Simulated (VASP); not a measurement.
# Ga: molecular dynamics at constant energy

Ga, I4/mmm (no. 139), 16 atoms in the cell. PBE, molecular dynamics; PAW potentials Ga (PBE set).

Ensemble: NVE; Starting temperature (K): 1000.

## Input

INCAR:
```
SYSTEM = Ga
ALGO     = Fast           ! electronic algorithm
ANDERSEN_PROB= 0.0          
EDIFF    = 1E-6           ! SCF threshold, eV
ENCUT    = 200            ! plane-wave cutoff, eV
GGA      = PE             ! functional
IBRION   = 0              ! ionic algorithm
ISIF     = 2              ! what is computed and relaxed
ISMEAR   = -1             ! smearing method
ISYM     = 0            
KPAR     = 2            
LASPH    = .True.         ! aspherical terms in the spheres
LCHARG   = .False.        ! write CHGCAR
LREAL    = Auto         
LWAVE    = .False.        ! write WAVECAR
MDALGO   = 1            
NELM     = 60             ! most SCF steps
NELMIN   = 4            
NSW      = 60             ! ionic steps
POTIM    = 3.0            ! step
PREC     = Normal         ! precision mode
RANDOM_SEED= 404009 0 0   
SIGMA    = 0.05           ! smearing width, eV
TEBEG    = 1000          
```

KPOINTS:
```
k-points
0
Monkhorst-Pack
  2 2 2
```

POSCAR:
```
Ga
1.0
    5.5375948784      0.0000000000      0.0000000000
    0.0000000000      5.5375948784      0.0000000000
    0.0000000000      0.0000000000      9.2448953460
Ga
16
Direct
    0.0000000000      0.0000000000      0.0000000000
    0.0000000000      0.0000000000      0.5000000000
    0.0000000000      0.5000000000      0.0000000000
    0.0000000000      0.5000000000      0.5000000000
    0.5000000000      0.0000000000      0.0000000000
    0.5000000000      0.0000000000      0.5000000000
    0.5000000000      0.5000000000      0.0000000000
    0.5000000000      0.5000000000      0.5000000000
    0.2500000000      0.2500000000      0.2500000000
    0.2500000000      0.2500000000      0.7500000000
    0.2500000000      0.7500000000      0.2500000000
    0.2500000000      0.7500000000      0.7500000000
    0.7500000000      0.2500000000      0.2500000000
    0.7500000000      0.2500000000      0.7500000000
    0.7500000000      0.7500000000      0.2500000000
    0.7500000000      0.7500000000      0.7500000000
```

Commands:
```
cat potpaw_PBE.64/Ga/POTCAR > POTCAR
mpirun -np 2 vasp_std > vasp.out
```

## Result

- Rise of the mean potential energy above the start (meV/atom): 48.6
- Mean temperature (K): 599
- Standard error of the mean temperature (K): 83.3
- Electronic steps per ionic step after the first: 4.1

Course of the run:

| Time (fs) | Temperature (K) | Potential energy less the first (meV/atom) |
|---|---|---|
| 3 | 1000 | 0.0 |
| 18 | 943 | 6.9 |
| 30 | 826 | 21.1 |
| 45 | 657 | 41.6 |
| 57 | 578 | 51.2 |
| 72 | 570 | 52.1 |
| 84 | 581 | 50.8 |
| 99 | 549 | 54.5 |
| 111 | 489 | 61.9 |
| 126 | 424 | 69.8 |
| 138 | 418 | 70.5 |
| 153 | 458 | 65.7 |
| 165 | 489 | 61.8 |
| 180 | 507 | 59.7 |

The mean temperature lies below the starting 1000 K, since the atoms start on their sites and part of their kinetic energy turns into potential energy.

REPORT:
```
MDALGO =   1
         ANDERSEN_PROB =  0.00000000
               SCALING =       0
                 CNEXP =     9.000   14.000
           RANDOM_SEED =            404009                0                0

   original number of atomic DOF:         45
   number of independent constraints:      0
   number of active DOF:                  45

========================================
         MD step No.       1
========================================

  Atomic velocities initialized by STEP_tb

  >Energies
                    E_tot             E_pot             E_kin               EPS                ES
   e_b>   -0.44260247E+02   -0.46199159E+02    0.19389118E+01    0.00000000E+00    0.00000000E+00

  >Temperature
               T_sim     T_inst
   tmprt>   1000.000   1000.000

  >Thermostat, num. of collisions:                0

           RANDOM_SEED =            404009              192                0

[... steps left out ...]

========================================
         MD step No.      60
========================================

  >Energies
                    E_tot             E_pot             E_kin               EPS                ES
   e_b>   -0.44260934E+02   -0.45244059E+02    0.98312541E+00    0.00000000E+00    0.00000000E+00

  >Temperature
               T_sim     T_inst
   tmprt>   1000.000    507.050

  >Thermostat, num. of collisions:                0

           RANDOM_SEED =            404009             5856                0
```

OSZICAR:
```
N       E                     dE             d eps       ncg     rms          rms(c)
DAV:   1     0.678627720327E+02    0.67863E+02   -0.94944E+03   264   0.556E+02
DAV:   2    -0.406151759271E+02   -0.10848E+03   -0.10255E+03   333   0.111E+02
DAV:   3    -0.465393596636E+02   -0.59242E+01   -0.56753E+01   328   0.258E+01
DAV:   4    -0.466405768059E+02   -0.10122E+00   -0.99819E-01   312   0.312E+00
DAV:   5    -0.466430162645E+02   -0.24395E-02   -0.24338E-02   336   0.368E-01    0.832E+00
RMM:   6    -0.463677645679E+02    0.27525E+00   -0.38408E-02   264   0.115E+00    0.480E+00
RMM:   7    -0.461992778402E+02    0.16849E+00   -0.91201E-02   264   0.165E+00    0.333E-01
RMM:   8    -0.461991014372E+02    0.17640E-03   -0.56192E-03   264   0.279E-01    0.502E-02
RMM:   9    -0.461991469925E+02   -0.45555E-04   -0.49482E-04   269   0.683E-02    0.176E-02
RMM:  10    -0.461991663475E+02   -0.19355E-04   -0.53640E-05   266   0.204E-02    0.172E-02
RMM:  11    -0.461991594869E+02    0.68605E-05   -0.65888E-06   202   0.803E-03    0.400E-04
RMM:  12    -0.461991592323E+02    0.25468E-06   -0.97661E-07   117   0.232E-03
[... left out ...]
     58 T=   502. E= -.44261010E+02 F= -.45234830E+02 E0= -.45205309E+02  EK= 0.97382E+00 SP= 0.00E+00 SK= 0.00E+00
     59 T=   505. E= -.44260956E+02 F= -.45239915E+02 E0= -.45210075E+02  EK= 0.97896E+00 SP= 0.00E+00 SK= 0.00E+00
[... last step whole ...]
       N       E                     dE             d eps       ncg     rms          rms(c)
DAV:   1    -0.452440350123E+02   -0.41205E-02   -0.23153E-03   423   0.736E-01    0.228E-03
RMM:   2    -0.452440565616E+02   -0.21549E-04   -0.21901E-04   271   0.378E-02    0.184E-03
RMM:   3    -0.452440590802E+02   -0.25186E-05   -0.24678E-05   244   0.131E-02    0.122E-03
RMM:   4    -0.452440593339E+02   -0.25367E-06   -0.29120E-06   168   0.424E-03
     60 T=   507. E= -.44260934E+02 F= -.45244059E+02 E0= -.45213933E+02  EK= 0.98313E+00 SP= 0.00E+00 SK= 0.00E+00
```

Limits: 180 fs of 16 atoms are too short for converged averages.

VASP 6.6.1 took 316 s on 2 cores (Intel Xeon Platinum 8488C (Sapphire Rapids)), a shared host.
